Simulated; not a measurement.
# Is this Mg3ZnTe4 structure a true minimum?

The structure comes from a generated guess, relaxed at this level; another structure or a mixture of phases may lie lower.

The calculation used DFT PBE, scalar-relativistic, plane waves, PAW. Cutoff 420 eV; k points 6×6×2 on the computed 8-atom cell (Γ-centred); Gaussian smearing, width 0.02 eV; no spin polarisation.

The cell below (8 atoms, space group P-4m2 (No. 115)) is relaxed within its symmetry.

```cif
data_structure
_symmetry_space_group_name_H-M 'P 1'
_symmetry_Int_Tables_number 1
_cell_length_a 4.5332
_cell_length_b 4.5332
_cell_length_c 12.9237
_cell_angle_alpha 90.000
_cell_angle_beta 90.000
_cell_angle_gamma 90.000
_cell_volume 265.58
loop_
_atom_site_label
_atom_site_type_symbol
_atom_site_fract_x
_atom_site_fract_y
_atom_site_fract_z
_atom_site_occupancy
Mg1 Mg 0.00000 0.00000 0.75663 1
Mg2 Mg 0.50000 0.50000 0.50000 1
Mg3 Mg 0.00000 0.00000 0.24337 1
Zn1 Zn 0.50000 0.50000 0.00000 1
Te1 Te 0.50000 0.00000 0.62834 1
Te2 Te 0.00000 0.50000 0.37166 1
Te3 Te 0.50000 0.00000 0.11486 1
Te4 Te 0.00000 0.50000 0.88514 1
```

For the test it was strained at random (σ = 1.5 % a component), the atoms were moved at random (σ = 0.15 Å), and all was relaxed again on a coarse 4×4×1 mesh (in the run’s order of axes) with 0.10 eV smearing, with no symmetry imposed.

Spin–orbit coupling, which can matter for Te, is left out.

Problem. Does it come back?

Solution. It returns, within 1 meV/atom of the unmoved cell on that mesh and with the same symmetry when read at 0.1 Å (P1 at 0.01 Å, so small strains and shifts remain). So it is stable against the distortions that fit this cell and that this random move excites. Modes that don't fit the cell aren't tested.

Wall-clock times with 8 atoms in the input, where recorded: PBE single point, 3.8 s; PBE cell relaxation (2 runs), 44 to 71 s each. They ran on one thread of Intel Xeon 6975P-C (Granite Rapids). Launch command: `dft run input.yaml --threads 1 --pin off --max-ram 2560MiB --backend cpu --events-out ev --progress --plain --runs-dir out`. This isn't a like-for-like benchmark. The hosts were shared, so the times are rough. The program was a development build.
